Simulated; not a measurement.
A crystal relaxed with r2SCAN in a plane-wave code has space group R3m:H (No. 160) and a = 3.113 Å, c = 30.504 Å.

| atom | site | x | y | z |
| --- | --- | --- | --- | --- |
| Al | 3a | 0.0000 | 0.0000 | 0.0009 |
| Al | 3a | 0.6667 | 0.3333 | 0.0833 |
| Al | 3a | 0.3333 | 0.6667 | 0.1659 |
| Xx | 3a | 0.0000 | 0.0000 | 0.2499 |
| N | 3a | 0.6667 | 0.3333 | 0.0212 |
| N | 3a | 0.3333 | 0.6667 | 0.1038 |
| N | 3a | 0.0000 | 0.0000 | 0.1858 |
| N | 3a | 0.6667 | 0.3333 | 0.2726 |

r2SCAN gives an indirect gap of 3.55 eV, from Γ to F; the least direct gap is 3.68 eV at Γ. The HSE06 gap is indirect, 4.17 eV (Γ to F), below the direct gap of 4.45 eV at Γ. Meshes: r2SCAN 10×10×10, HSE06 6×6×6.

Question: Which element is Xx?
A. B
B. Tl
C. In
D. Ga

Answer: D. Xx is Ga: an ordered 8-atom cell of Al₃GaN₄ on the zincblende lattice (R3m). Al has 4 N at 1.88–1.90 Å; Al has 4 N at 1.89–1.90 Å; Ga has 4 N at 1.93–1.96 Å; N has 4 Al at 1.89–1.90 Å; N has 3 Al at 1.90 Å and 1 Ga at 1.96 Å; N has 1 Al at 1.88 Å and 3 Ga at 1.93 Å.

Note: simulated data, non-magnetic, for a generated structure that need not be the stable one.

Timing: 6 timed runs behind this (inputs of 8 atoms) took 7.6 s to 2.8 min of wall time each (median 36 s), on 4 threads of Arm Neoverse V2. Among them: r2SCAN single point, 20 s; r2SCAN relaxation, 26 s; HSE06 single point, 2.7 min. Each time covers all that its run computed. The hosts were shared with other jobs. The program was a development build.
